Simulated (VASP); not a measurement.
**SnGe in VASP 6.6.1, relaxation**

INCAR

```
ENCUT = 220
EDIFFG = -5E-3
NSW = 30
SIGMA = 0.02
IBRION = 2
LASPH = .TRUE.
LCHARG = .FALSE.
GGA = CA
EDIFF = 1E-7
PREC = Low
LREAL = .FALSE.
NELM = 57
NBANDS = 21
ISMEAR = -1
ISIF = 3
LWAVE = .FALSE.
```

KPOINTS

```
KPOINTS created by Atomic Simulation Environment
0
Gamma
6 6 6
0 0 0
```

POSCAR

```
Sn Ge
 1.0000000000000000
     0.0000000000000000    3.1091231586591657    3.1091231586591657
     3.1091231586591657    0.0000000000000000    3.1091231586591657
     3.1091231586591657    3.1091231586591657    0.0000000000000000
 Sn  Ge
   1   1
Cartesian
  0.0000000000000000  0.0000000000000000 -0.0000000000000000
  1.5545615793295828  1.5545615793295828  1.5545615793295828
```

The recommended LDA PAW datasets give the neutral cell 28 valence electrons.

Command

```
mpirun -np 1 vasp_std
```

OSZICAR

```
N       E                     dE             d eps       ncg     rms          rms(c)
DAV:   1     0.157147569439E+03    0.15715E+03   -0.10169E+04   718   0.136E+03
DAV:   2     0.672829939116E+01   -0.15042E+03   -0.14741E+03   712   0.349E+02
DAV:   3    -0.879720382085E+01   -0.15526E+02   -0.15489E+02   777   0.991E+01
DAV:   4    -0.908370269821E+01   -0.28650E+00   -0.28646E+00   752   0.145E+01
DAV:   5    -0.908870927225E+01   -0.50066E-02   -0.50065E-02   828   0.178E+00    0.324E+00
DAV:   6    -0.892581406457E+01    0.16290E+00   -0.12991E-01   925   0.394E+00    0.175E+00
DAV:   7    -0.887139105732E+01    0.54423E-01   -0.12118E-01   725   0.316E+00    0.262E-01
DAV:   8    -0.887068906647E+01    0.70199E-03   -0.15359E-02   737   0.115E+00    0.772E-02
DAV:   9    -0.887078924503E+01   -0.10018E-03   -0.73252E-04   772   0.278E-01    0.423E-02
DAV:  10    -0.887077792631E+01    0.11319E-04   -0.66011E-05   767   0.888E-02    0.110E-02
...
       N       E                     dE             d eps       ncg     rms          rms(c)
DAV:   1    -0.993704358121E+01   -0.14444E-01   -0.21336E-01   817   0.720E+00    0.644E-01
DAV:   2    -0.992678851102E+01    0.10255E-01   -0.13869E-02   882   0.183E+00    0.307E-01
DAV:   3    -0.992393093120E+01    0.28576E-02   -0.54949E-03   902   0.108E+00    0.713E-02
DAV:   4    -0.992373307723E+01    0.19785E-03   -0.37852E-04   874   0.279E-01    0.180E-02
DAV:   5    -0.992372985243E+01    0.32248E-05   -0.17817E-05   879   0.599E-02    0.107E-02
DAV:   6    -0.992372987284E+01   -0.20418E-07   -0.16256E-06   879   0.130E-02    0.298E-03
DAV:   7    -0.992372975763E+01    0.11522E-06   -0.40128E-07   646   0.113E-02    0.981E-04
DAV:   8    -0.992372976122E+01   -0.35971E-08   -0.27372E-08   391   0.167E-03
   5 F= -.99237298E+01 E0= -.99237088E+01  d E =-.105295E+01
```

Standard output (part)

```
POSCAR found type information on POSCAR SnGe
 POSCAR found :  2 types and       2 ions
 LDA part: xc-table for (Slater(with rela. corr.)+CA(PZ))
 , standard interpolation
 POSCAR, INCAR and KPOINTS ok, starting setup
 WAVECAR not read
 entering main loop
 curvature:   0.00 expect dE= 0.000E+00 dE for cont linesearch  0.000E+00
 search vector abs. value=  0.100E+02
 bond charge predicted
 trial-energy change:   18.197874  1 .order   21.222502  -10.021729   52.466732
 bond charge predicted
 curvature:  -0.08 expect dE=-0.286E-02 dE for cont linesearch -0.286E-02
 ZBRENT: interpolating
 opt :   0.2172  next Energy=    -9.921071 (dE=-0.105E+01)
 bond charge predicted
 curvature:  -0.07 expect dE=-0.540E-03 dE for cont linesearch -0.540E-03
 ZBRENT: interpolating
 opt :   0.2245  next Energy=    -9.923580 (dE=-0.105E+01)
 bond charge predicted
 curvature:  -0.14 expect dE=-0.370E-06 dE for cont linesearch -0.370E-06
 trial: gam=-0.00052 g(F)=  0.100E-40 g(S)=  0.272E-05 ort = 0.522E-02 (trialstep = 0.845E+00)
 search vector abs. value=  0.101E-09
 reached required accuracy - stopping structural energy minimisation
```

It converged. Results: relaxed cell vector lengths 4.117, 4.117, 4.117 Å; relaxed cell volume 49.34 Å³.

| ionic step | ΔE (meV/atom) | volume (Å³) | largest force (eV/Å) | pressure (GPa) | electronic steps |
| --- | --- | --- | --- | --- | --- |
| 1 | 0.0 | 60.11 | 0.000 | -31.37 | 12 |
| 2 | 9098.9 | 22.08 | 0.000 | 447.13 | 13 |
| 3 | -523.8 | 50.07 | 0.000 | -2.25 | 12 |
| 4 | -525.9 | 49.66 | 0.000 | -1.02 | 8 |
| 5 | -526.5 | 49.34 | 0.000 | -0.02 | 8 |

Question: What is wrong with this input?

Answer: Cell relaxed at a low cutoff. On sound settings the LDA relaxation ends at 55.75 Å³.

Cost: the VASP run behind this (2 atoms in its input) took 5.9 s of wall time on one MPI rank of Intel Xeon 6975P-C. The host was shared, so the time is rough.
